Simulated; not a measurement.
# CdCl2-type CeTe2

Computed with an electronic-structure code (plane waves, PAW, 420 eV cutoff): PBE, scalar-relativistic, no spin polarisation, Γ-centred 10×10×10 mesh, 0.05 eV Gaussian smearing; PAW files: the program's generated set soft_2.

```cif
data_structure
_symmetry_space_group_name_H-M 'R-3m:H'
_symmetry_Int_Tables_number 166
_cell_length_a 4.5251
_cell_length_b 4.5251
_cell_length_c 21.0433
_cell_angle_alpha 90.000
_cell_angle_beta 90.000
_cell_angle_gamma 120.000
_cell_volume 373.16
loop_
_atom_site_label
_atom_site_type_symbol
_atom_site_symmetry_multiplicity
_atom_site_Wyckoff_symbol
_atom_site_fract_x
_atom_site_fract_y
_atom_site_fract_z
_atom_site_occupancy
Ce1 Ce 3 a 0.00000 0.00000 0.00000 1
Te1 Te 6 c 0.33333 0.66667 0.92107 1
```

The structure was built from a prototype; whether the compound forms in it isn't claimed.

Problem. Which orbitals make up the states within about 0.6 eV of each band edge?

Solution. Valence edge: Te 5p 67 %, Ce 4f 27 %. Conduction edge: Ce 4f 94 %. Shares are among the projected shells; the gap is 0.57 eV.

Density of states (tetrahedra, averaged over 0.4 eV; states/eV per cell of 3 atoms; energy in eV from the Fermi level):

| E (eV) | DOS |
| --- | --- |
| -3.25 | 0.0 |
| -2.85 | 1.0 |
| -2.45 | 3.8 |
| -2.05 | 4.6 |
| -1.65 | 6.1 |
| -1.25 | 3.8 |
| -0.85 | 6.7 |
| -0.45 | 4.0 |
| -0.05 | 0.0 |
| 0.35 | 24.4 |
| 0.75 | 8.7 |
| 1.15 | 1.9 |
| 1.55 | 0.1 |
| 1.95 | 1.0 |
| 2.35 | 3.1 |
| 2.75 | 1.9 |
| 3.15 | 2.1 |
| 3.55 | 6.1 |
| 3.95 | 0.8 |

The gap runs from the anion's p states to empty Ce levels; semilocal functionals put empty 4f levels too low, so the gap to them is too small.

No spin–orbit coupling, a notable omission for heavy elements. The structure is built of weakly bound layers, and this functional has no dispersion term, so their spacing and all that hangs on it (volume, the soft elastic constants, low modes, dielectric constants) are poorly given.

Cost: the PBE single point behind this (3 atoms in its input) took 75 s (wall time) on 2 threads of Arm Neoverse V1, with a peak memory of 1.1 GiB. Launch command: `dft run input.yaml --threads 2 --pin off --max-ram 2662MiB --backend cpu --events-out ev --progress --plain --runs-dir out`. The host was shared, so the time is rough. The program was a development build.
